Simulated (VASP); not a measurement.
# Settings for MnO: hyperfine tensors

MnO, Fm-3m (no. 225), 2 atoms in the cell. R2SCAN, hyperfine tensors; PAW potentials Mn_sv, O (PBE set). VASP 6.6.1.

Wanted: contact field within 0.5 T.

POSCAR:
```
MnO
1.0
    0.0000000000      2.2239077028      2.2239077028
    2.2239077028      0.0000000000      2.2239077028
    2.2239077028      2.2239077028      0.0000000000
Mn O
1 1
Direct
    0.0000000000      0.0000000000      0.0000000000
    0.5000000000      0.5000000000      0.5000000000
```

The series start from ENCUT (eV): 600; k mesh: 10 × 10 × 10; EDIFF (eV): 1e-7; PREC: Accurate; LREAL: no. Each series keeps the choices made before it, and each single choice may use up half of a tolerance.

## ENCUT (eV)

| ENCUT (eV) | Contact field, largest deviation (T) | SCF iterations |
|---|---|---|
| 400 | 1.55 | 20 |
| 500 | 0.47 | 20 |
| 600 | 0.07 | 20 |
| 700 | 0.04 | 20 |
| 800 | 0.02 | 20 |
| 1000 (reference) | 0.00 | 20 |

## k mesh

| k mesh | Contact field, largest deviation (T) | SCF iterations |
|---|---|---|
| 4 × 4 × 4 | 3.90 | 16 |
| 5 × 5 × 5 | 0.33 | 20 |
| 7 × 7 × 7 | 0.55 | 20 |
| 8 × 8 × 8 | 0.50 | 20 |
| 10 × 10 × 10 | 0.22 | 20 |
| 12 × 12 × 12 | 0.09 | 20 |
| 15 × 15 × 15 (reference) | 0.00 | 20 |

## EDIFF (eV)

| EDIFF (eV) | Contact field, largest deviation (T) | SCF iterations |
|---|---|---|
| 0.0001 | 0.45 | 13 |
| 1e-5 | 0.21 | 15 |
| 1e-6 | 0.09 | 16 |
| 1e-7 | 0.00 | 20 |
| 1e-8 (reference) | 0.00 | 21 |

## PREC

| PREC | Contact field, largest deviation (T) | SCF iterations | Time (s) |
|---|---|---|---|
| Accurate | 0.00 | 15 | 132 |
| Normal | 0.01 | 15 | 68 |

## LREAL

| LREAL | Contact field, largest deviation (T) | SCF iterations | Time (s) |
|---|---|---|---|
| no | 0.00 | 15 | 68 |
| Auto | 0.01 | 15 | 74 |

## Question

The rows run from the loosest to the tightest (no order: PREC, LREAL). For each series: choose the loosest value from which every tighter one stays within half of the tolerance; where there is no order, keep the first row unless others stay within half of the tolerance and take at least 30 % less time, and then take the fastest.

## Answer

- ENCUT (eV): 600
- k mesh: 10 × 10 × 10
- EDIFF (eV): 1e-5
- PREC: Normal
- LREAL: no

## All choices together

| Input | Contact field, largest deviation (T) | Time (s) |
|---|---|---|
| defaults, on a 8 × 8 × 8 mesh (naive) | 2.47 | 24 |
| chosen settings | 0.41 | 68 |
| reference settings throughout | 0.00 | 393 |

The tolerance is met.

Values of the reference run: Contact field: -32.45, 25.7 T.

## The input

INCAR:
```
ALGO = Normal ; EDIFF = 1E-5
ENCUT = 600 ; ISMEAR = 0
ISPIN = 2 ; KPAR = 2
LASPH = T ; LCHARG = F
LHYPERFINE = T ; LMAXMIX = 4
LMIXTAU = T ; LORBIT = 11
LREAL = F ; LWAVE = F
MAGMOM = 4 0 ; METAGGA = R2SCAN
NELM = 120 ; NGYROMAG = 10.5291 -5.7742
PREC = Normal ; SIGMA = 0.02
```

KPOINTS:
```
Automatic mesh
0
Gamma
  10 10 10
  0 0 0
```

Commands:
```
cat potpaw_PBE.64/Mn_sv/POTCAR potpaw_PBE.64/O/POTCAR > POTCAR
mpirun -np 2 vasp_std > vasp.out
```

Limits: The run is of a ferromagnetic state, which has no gap here; the crystal's own order may differ; these potentials hold the 3s shell of Mn in the valence; contact fields depend strongly on where it sits.

The chosen input took VASP 6.6.1 68 s on 2 cores (Intel Xeon 6975P-C (Granite Rapids)), a shared host.

## An input that fails: no spin polarisation

It ends without the result that was asked for.

Changes against the starting input:
```
- ISPIN = 2
- MAGMOM = 4 0
```
